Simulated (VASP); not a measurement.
**LaAs: single point with PBE**

The system is LaAs.

```
La As
1.0
     0.00000    3.10203    3.10203
     3.10203    0.00000    3.10203
     3.10203    3.10203    0.00000
La As
1 1
Cartesian
  0.0000 0.0000 0.0000
  3.1020 3.1020 3.1020
```

The cell was built by a generator and needn't be a form met in nature.

```
Program             : VASP 6.6.1
Task                : single point
Functional          : PBE
Potentials or basis : VASP PAW PBE potentials, release 64 (La, As)
Cutoff              : 520 eV
k mesh              : 6 × 6 × 6
Occupations         : fermi-dirac, width 0.02 eV
Spin                : no spin polarisation
```

- Pressure: -0.3 GPa
- Band gap on the k mesh: none (metal or under the smearing width)

Levels at points of the mesh, in eV from the Fermi level:
| k point | band 6 | band 7 | band 8 | band 9 | band 10 | band 11 |
| --- | --- | --- | --- | --- | --- | --- |
| (0.00, 0.00, 0.00) | 0.09 | 0.09 | 0.09 | 1.64 | 1.64 | 1.64 |
| (0.50, 0.00, 0.00) | -3.11 | -1.67 | -1.67 | 2.20 | 2.44 | 2.44 |
| (0.50, 0.50, 0.00) | -1.18 | -0.22 | -0.22 | -0.09 | 2.54 | 2.57 |

Run time: 32 s on 1 thread of Intel(R) Xeon(R) Platinum 8488C (Sapphire Rapids) (shared host), peak memory 0.22 GiB.

Spin-orbit coupling is left out, which matters for the levels of La.
